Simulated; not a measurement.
Theory: DFT PBE, scalar-relativistic, plane waves, PAW. All cells share a 420 eV cutoff and Γ-centred k meshes spaced at most about 0.3 Å⁻¹ (about 0.25 or finer for metals, 2π included). No spin polarisation in the final relaxations.

These are static total energies at zero pressure.

Two relaxed structures of TiSi₈Mo₃:

A.

```
CELL_PARAMETERS angstrom
4.55097 0.00000 0.00000
0.00000 4.55097 0.00000
0.00000 0.00000 7.94830
ATOMIC_POSITIONS crystal
Ti 0.00000 0.00000 0.00000
Si 0.00000 0.00000 0.33264
Si 0.00000 0.50000 0.83398
Si 0.50000 0.00000 0.83398
Si 0.50000 0.50000 0.33583
Si 0.00000 0.00000 0.66736
Si 0.00000 0.50000 0.16602
Si 0.50000 0.00000 0.16602
Si 0.50000 0.50000 0.66417
Mo 0.00000 0.50000 0.50000
Mo 0.50000 0.00000 0.50000
Mo 0.50000 0.50000 0.00000
```

B.

```
CELL_PARAMETERS angstrom
2.28333 -3.96424 0.00000
2.28333 3.96424 0.00000
0.00000 0.00000 9.10010
ATOMIC_POSITIONS crystal
Ti 0.00000 0.00000 0.00000
Si 0.66766 0.33234 0.00000
Si 0.16526 0.83474 0.75037
Si 0.66616 0.33384 0.50000
Si 0.16526 0.83474 0.24963
Si 0.33234 0.66766 0.00000
Si 0.83474 0.16526 0.75037
Si 0.33384 0.66616 0.50000
Si 0.83474 0.16526 0.24963
Mo 0.50000 0.50000 0.74941
Mo 0.00000 0.00000 0.50000
Mo 0.50000 0.50000 0.25059
```

Task: Which placement of the atoms is lower in energy, and by how much?

Result: They are level within the accuracy (4 meV/atom apart, with B the lower in these runs). The two share one framework of sites and differ in which element sits where. A has space group P4/mmm (No. 123), 13.7 Å³/atom and no gap on its mesh; B has space group Cmmm (No. 65), 13.7 Å³/atom and no gap. Counting Si atoms around Mo and Ti (those within 1.25 times the shortest such distance or 1.15 times the sum of covalent radii, 1.27 where that leaves under three), A and B both have Ti 10, Mo 10. Both come from invented guesses.

For metals, differences of a few meV/atom aren't resolved. Cells relaxed within their symmetry can be saddle points.

Timing: of two of the runs behind this (PBE cell relaxation; inputs of 12 atoms), the shorter took 5 min of wall time and the longer 9.1 min, on one thread of Intel Xeon at 2.5 GHz (Skylake/Cascade Lake). Launch command: `dft run input.yaml --threads 1 --pin off --max-ram 2560MiB --backend cpu --events-out ev --progress --plain --runs-dir out`. The hosts were shared with other jobs. The program was a development build.
